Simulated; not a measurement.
Computed with DFT PBE, scalar-relativistic, plane waves, PAW. All cells share a 420 eV cutoff and Γ-centred k meshes spaced about 0.3 Å⁻¹ or finer (0.25 for metals, 2π included). No spin polarisation.

Temperature and zero-point effects are left out.

Compare these two cells of RbLaSn3, each relaxed at this level.

A.

```xyz
10
Lattice="7.6312 0.0000 0.0000 -3.8156 6.6088 0.0000 0.0000 0.0000 7.6313" Properties=species:S:1:pos:R:3 pbc="T T T"
Rb    0.0000    4.4059    5.7234
Rb    3.8156    2.2029    1.9078
La    0.0000    0.0000    3.8156
La    0.0000    0.0000    0.0000
Sn    0.0000    2.7312    1.9078
Sn    2.3653    1.3656    5.7234
Sn    5.2659    1.3656    5.7234
Sn    3.8156    3.8776    5.7234
Sn    1.4503    5.2432    1.9078
Sn   -1.4503    5.2432    1.9078
```

B.

```xyz
5
Lattice="3.3663 -4.4608 0.0000 3.3663 4.4608 0.0000 -1.8410 0.0000 6.4768" Properties=species:S:1:pos:R:3 pbc="T T T"
Rb    0.0938    0.0000    0.1241
La    3.4177    0.0000    2.6769
Sn    0.1875   -1.4457    3.6328
Sn    1.6733    0.0000    5.7202
Sn    0.1875    1.4457    3.6328
```

**Question.** Which would you expect to be lower, and how large is the difference?

**Answer.** They are level within the accuracy (5 meV/atom apart, with B the lower in these runs). A has space group P6_3/mmc (No. 194), 38.5 Å³/atom and no gap on its mesh; B has space group Cm (No. 8), 38.9 Å³/atom and no gap. Counting all near atoms (those within 1.25 times the shortest distance at each site; a plus sign parts nearer from farther groups; a slash parts the counts of unlike sites), A has Rb 12+6, La 6+2, Sn 2+2 and B has Rb 9, La 8, Sn 3/2+4. Both come from trial cells of a structure search, whose lowest cell (Pmmm, 35.7 Å³/atom) lies 160 meV/atom below the lower of the two.

For metals, differences of a few meV/atom aren't resolved. Cells relaxed within their symmetry can be saddle points. Some types were kept out of the candidates beforehand, so the set may lack a known form.

Cost: 3 of the runs behind this (PBE cell relaxation; inputs of 5 to 10 atoms) took 7 to 7.4 min of wall time each, on 1 to 4 threads of Intel Xeon at 2.5 GHz (Skylake/Cascade Lake). Launch command of the longest: `dft run input.yaml --threads 4 --pin off --max-ram 10240MiB --backend cpu --events-out ev --progress --plain --runs-dir out`. The hosts were shared with other jobs. The program was a development build.
